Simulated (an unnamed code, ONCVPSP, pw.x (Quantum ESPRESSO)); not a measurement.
hydrogen: does the ONCV potential hold in the solid?

* Element: H (Z = 1)
* Generator: ONCVPSP 4.0.1
* Type: optimised norm-conserving Vanderbilt (ONCV)
* Functional: PBEsol
* Relativity: scalar-relativistic
* Frozen core: none
* Valence charge: 1
* Reference configuration: 1s1
* Partial waves: 1s: rc 0.95 bohr, ncon 3, nbas 6, qcut 6.5 1/bohr, 2 projectors, debl 1.1 Ha; p scattering state at 0.16 Ha: rc 1.00 bohr, ncon 3, nbas 6, qcut 6.7 1/bohr, 2 projectors, debl 2.7 Ha
* Local potential: polynomial inside 0.75 bohr (lpopt 5, dvloc0 3 Ha)
* Core correction: none

Atomic tests: cutoffs needed: 16 Ha and 41 Ha (the cutoffs (Ha) at which the residual kinetic energy of the hardest occupied pseudo-wave falls to 1 and 0.1 mHa per electron); ghost test: no bound ghost flagged; no localised positive-energy state flagged.

Crystal test: diamond H in pw.x 7.5, no spin, 15³ k-points, Fermi–Dirac smearing 0.01 Ry, cutoffs 95/380 Ry. The reference is all-electron LAPW (unnamed code) with the same functional, mesh and smearing; V0 and B0 come from Birch–Murnaghan fits to the pressures at five volumes. Errors are pseudo minus all-electron; Δ is the rms difference of the E(V) curves that follow from these fits, minima aligned, over ±6 % about the mean V0. Mesh and smearing are coarse, so the numbers serve the comparison and aren't converged zero-temperature values; the lattice is a test structure that the element need not adopt.

All-electron: a0 = 2.994 Å (V0 = 3.35 Å³/atom), B0 = 95.5 GPa.

Q: How far does the potential miss the all-electron equation of state?

A: mean pressure error (GPa): -0.71; a0 (Å): 2.986; a0 error (%): -0.25; B0 error (%): +0.7; Δ (meV/atom): 0.5.

```csv
V (Å³/atom),P all-electron (GPa),P pseudo (GPa)
3.187,5.27,4.49
3.271,2.49,1.74
3.355,-0.03,-0.73
3.439,-2.30,-2.96
3.523,-4.34,-4.98
```

Q: At the middle volume, how do free energy and pressure move when the wave cutoff is lowered (ecutrho kept at four times it)?

A:

| cutoff (Ry) | shift of F (meV/atom) | shift of P (GPa) |
| --- | --- | --- |
| 43 | +5.2 | -0.80 |
| 57 | +1.8 | +0.17 |
| 76 | +1.2 | +0.02 |

The run at the middle volume (120 k-points, 7 iterations) took about 9.9 s on one core of a shared host (Intel(R) Xeon(R) Processor @ 2.60GHz, 24 threads, 32 GiB, load 5).
